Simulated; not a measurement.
Impurities on the N site of β-Si3N4 (first site at 0.700, 0.670, 0.417 in fractions of the cell)

Calculated with an electronic-structure code (density functional theory, PAW, plane waves); no spin–orbit coupling unless a column names it. One impurity in a supercell of 42 atoms, the single k point (¼, ¼, ¼) without its symmetry partners; each charge state relaxed with PBEsol, HSE06 on those atoms; monopole and alignment terms included (assumed dielectric constant 8). Levels count from the host's valence top; its HSE06 gap is 5.76 eV. The valence top and gap of the host come from its small cell on a dense mesh, with the band extrema sought between the mesh points, lined up by the mean potential. Formation energies are for the neutral cell against the elements.

| impurity | charges by HSE06 | PBEsol levels (eV) | HSE06 levels (eV) | HSE06 formation energy, q = 0 (eV) |
| --- | --- | --- | --- | --- |
| C | 0, −1 | (0/−1) 1.08 | (0/−1) 2.03 | 3.63 |
| Cl | +2, +1, −1 | (+2/0) 2.56; (0/−1) 4.11 | (+2/+1) 3.90; (+1/−1) 4.25† | – |
| F | +2, +1, 0, −1 | (+2/0) 1.66; (0/−1) 2.86 | (+2/0) 2.61; (0/−1) 3.87 | 2.51 |
| Ge | +1, −1 | (+1/0) 0.84; (0/−1) 2.98 | (+1/−1) 2.77† | – |
| O | +1, 0, −1 | (+1/−1) 3.03 | ? | ? |
| Se | +1, 0, −1 | (+1/−1) 3.38 | (+1/−1) 4.40 | 7.36 |

The PBEsol gap is 4.19 eV. † a charge between the two is missing here: a level only if that charge is never the lowest. 

Question: Estimate what HSE06 gives for O.

Answer: In the rows shown HSE06 puts a level 0.98 eV above PBEsol on average (from 0.95 to 1.02). The runs gave: levels (+1/−1) 4.01 eV; formation energy 1.02 eV.

Question: Marked levels aside, and among the charges listed, which impurities put an HSE06 level deep in the gap, over 0.25 eV from both edges?

Answer: C (0/−1) at 2.03 eV, Cl (+2/+1) at 3.90 eV, F (+2/0) at 2.61 eV, F (0/−1) at 3.87 eV, O (+1/−1) at 4.01 eV, Se (+1/−1) at 4.40 eV. A missing neighbouring charge can remove a level.

Question: Which neutral impurity costs least, and which most, against the elements?

Answer: O least (1.02 eV), Se most (7.36 eV). Growth conditions shift each value by chemical potentials that competing compounds bound.

Levels near an edge or beyond it may be shallow or unbound states, which a cell of this size at one k point can't place; PBEsol levels can also lie there because its gap is too small. HSE06 on PBEsol atoms lacks the distortion that can trap a hole or an electron here. States run without spin whose shell looked open are left out.

Oxygen is the cheapest neutral substituent among those with a formation energy, as expected from its size, close to nitrogen's, and its strong bonds to silicon. Selenium is far too large for the site and binds silicon more weakly, so strain and poorer bonding probably both add to its 7.36 eV.

Oxygen and selenium each bring one electron more than nitrogen, yet neither acts as a simple shallow donor here. Their (+1/−1) levels mean that the neutral state is never the lowest of the three computed, so electrons are captured in pairs. This negative-U behaviour suggests that relaxation, perhaps a weakened bond to silicon that leaves a dangling-bond-like orbital, outweighs the repulsion between the paired electrons. Carbon, one electron short, instead gives a deep acceptor level, in keeping with a hole in 2p states that lie higher than those of nitrogen.

The neutral formation energies of oxygen and selenium therefore don't give the cost of the charge state that would prevail at any Fermi level.

Time and hardware: 73 of the runs behind this (inputs of 2 to 42 atoms) needed 1.9 s to 2 min of wall time each (median 12 s), on 2 to 8 threads of various AMD EPYC, Arm Neoverse and Intel Xeon processors (where recorded), plus one NVIDIA GB200 or GB300 or H100 GPU for 43 of the runs. Of these: PBEsol single point (10 runs, 2 to 42 atoms), 1.9 to 31 s each on 2 to 8 threads, plus one NVIDIA GB300 GPU for 5 of the runs; PBEsol relaxation (17 runs, 42 atoms), 4.9 s to 2 min each on 2 to 8 threads, plus one NVIDIA GB200 or GB300 or H100 GPU for 11 of the runs; HSE06 single point (25 runs, 2 to 42 atoms), 2.8 to 84 s each on 2 to 8 threads, plus one NVIDIA GB200 or GB300 or H100 GPU for 14 of the runs; HSE06 relaxation (5 runs, 42 atoms), 16 to 66 s each on 7 to 8 threads, plus one NVIDIA GB300 GPU for 3 of the runs. Each time covers all that its run computed. Some machines were shared, so the times are rough. The program was a development build.
